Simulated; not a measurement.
SrTe (CsCl type) (r2SCAN geometry), in the program:

```
Sr Te
1.0
     4.07897    0.00000    0.00000
     0.00000    4.07897    0.00000
     0.00000    0.00000    4.07897
Sr Te
1 1
Direct
  0.00000 0.00000 0.00000
  0.50000 0.50000 0.50000
```

G0W0@PBE with 372 empty bands, a screening cutoff of 180 eV and a 4×4×4 mesh (PAW, contour deformation) gives 1.319 eV over the mesh points, from a PBE gap of 0.451 eV; it sums over 385 bands with 365 plane waves in the screening and a wave cutoff of 420 eV. No extrapolation in bands, cutoff or mesh was made for G0W0. Spin-unpolarised throughout. Whether this structure exists isn't addressed.

Question: Estimate the gap with starting point PBE0.

Answer: 1.794 eV (+0.475 eV), from a Kohn-Sham gap of 1.734 eV.

Question: Estimate the gap with frequency model Godby-Needs pole.

Answer: 1.282 eV (-0.036 eV), from a Kohn-Sham gap of 0.451 eV.

Question: Estimate the gap with potentials of the kind norm-conserving, with them a wave cutoff of 1120 eV.

Answer: 1.308 eV (-0.011 eV), from a Kohn-Sham gap of 0.452 eV.

Question: Estimate the gap with empty bands 722, screening cutoff 260 eV.

Answer: 1.353 eV (+0.034 eV), from a Kohn-Sham gap of 0.451 eV.

No spin-orbit coupling is included; it can move band edges with weight on the heavy atoms by tenths of an eV.

The program warns that the k mesh is coarse for exact exchange in some of these runs, so their gaps aren't converged.

Cost: 5 timed runs behind this (inputs of 2 atoms) needed 8.6 to 24 s of wall time each (median 15 s), on one NVIDIA H100 GPU, with 2 threads of AMD EPYC 7R13 (Zen 3). The hosts were shared, so the times are rough. The program was a development build.
